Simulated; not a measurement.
Runs of the program on CrN. It takes space group Pm-3m (No. 221, cubic). Conventional cell: a = 2.509 Å, b = 2.509 Å, c = 2.509 Å, α = 90.00°, β = 90.00°, γ = 90.00°. Cr (site symmetry m-3m) is surrounded by 8 N at 2.17 Å. N (site symmetry m-3m) is surrounded by 8 Cr at 2.17 Å. The cell was built by a generator and needn't be a form met in nature.

```tsv
task	level	cell	k mesh	cutoff (eV)	mesh quality	gap on the mesh (eV)	pressure (GPa)	moment (μB)
projected density of states	PBEsol	as given	6 × 6 × 6	420	coarse	none	(b)	1.05
projected density of states	r2SCAN	as given	6 × 6 × 6	500	coarse	none	(a)	1.10
relaxation of cell and atoms	r2SCAN	relaxed	11 × 11 × 11	500	not flagged	none	0.0	1.07
projected density of states	LDA	as given	6 × 6 × 6	420	coarse	none	-19.9	1.02
```

Alike in all rows: potentials or basis built-in PAW; spin collinear, ferromagnetic start; smearing fermi-dirac 0.05 eV.

**Question.** Fill in the values left out.

**Answer.** (a) -2.9; (b) -10.3.

Caveats: some runs use coarse meshes; a cell with one magnetic atom can't hold antiferromagnetic order, which such compounds often take; the PAW data sets come from PBE, with cores solved anew for the run's functional, which leaves a small shift of forces and pressure; the density of states is complete only up to the lowest level of the last band computed (some runs); the magnetic or orbital state may not be the lowest (some runs); the plane-wave basis is chosen anew once the cell has moved, so the energies of steps on either side of that aren't comparable (some runs).

A k mesh can miss the band edges.

A gap of «none» marks a metal or a gap under the smearing width.

Not every run made on this cell is shown here.

Cost: 4 timed runs behind this (inputs of 2 atoms) took 1.3 to 13 s of wall time each, on 2 threads of Arm Neoverse V2. For example: r2SCAN cell relaxation, 13 s. Launch command: `dft run input.yaml --threads 2 --pin off --max-ram 5632MiB --backend cpu --events-out ev --progress --plain --runs-dir out`. The hosts were shared, and the program was a development build.
